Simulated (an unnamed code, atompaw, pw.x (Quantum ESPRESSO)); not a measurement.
**From atom to crystal: PAW (atompaw) potential for Al (Z = 13)**

atompaw 4.2.0.5 input, output lines left out:

```
Al 13
GGA-PBESOL scalarrelativistic loggrid 1500 logderivrange -3 5 201
3 3 0 0 0 0
3 1 1
0 0 0
c
c
v
c
v
1
3.00 2.45 2.90 1.55
y
2.35
n
y
0.65
n
custom polynom2 7 10 vanderbiltortho besselshape
2 1 troulliermartins
3.00
2.25
3.00
3.00
```

Crystal test: fcc Al in pw.x 7.5, no spin, 14³ k-points, Fermi–Dirac smearing 0.01 Ry, cutoffs 40/400 Ry. The reference is all-electron LAPW (unnamed code) with the same functional, mesh and smearing; V0 and B0 come from Birch–Murnaghan fits to the pressures at five volumes. Errors are pseudo minus all-electron; Δ is the rms difference of the E(V) curves that follow from these fits, minima aligned, over ±6 % about the mean V0. Mesh and smearing are coarse, so the numbers serve the comparison and aren't converged zero-temperature values; the lattice is a test structure that the element need not adopt.

All-electron: a0 = 4.015 Å (V0 = 16.18 Å³/atom), B0 = 81.2 GPa.

Q: How far does the potential miss the all-electron equation of state?

A: mean pressure error (GPa): +3.26; a0 (Å): 4.065; a0 error (%): +1.26; B0 error (%): -3.6; Δ (meV/atom): 10.9. The largest radius (3.00 bohr) exceeds half the bond length (2.68 bohr), so the spheres overlap, which is one possible source of error among others. This is a poor potential for the solid. The logarithmic derivative shows an extra or strongly shifted pseudo pole above the reference energy (s near 0.70 Ry).

```tsv
V (Å³/atom)	P all-electron (GPa)	P pseudo (GPa)
15.397	4.49	8.45
15.802	2.01	5.56
16.207	-0.16	3.05
16.612	-2.03	0.89
17.017	-3.66	-0.99
```

Q: At the middle volume, how do free energy and pressure move when the wave cutoff is lowered (ecutrho held at 400 Ry)?

A:

| cutoff (Ry) | shift of F (meV/atom) | shift of P (GPa) |
| --- | --- | --- |
| 18 | +7.7 | -0.19 |
| 24 | +2.9 | -0.09 |
| 32 | +0.7 | -0.01 |

The 8 pw.x runs together took about 43 s on one core of a shared server CPU.
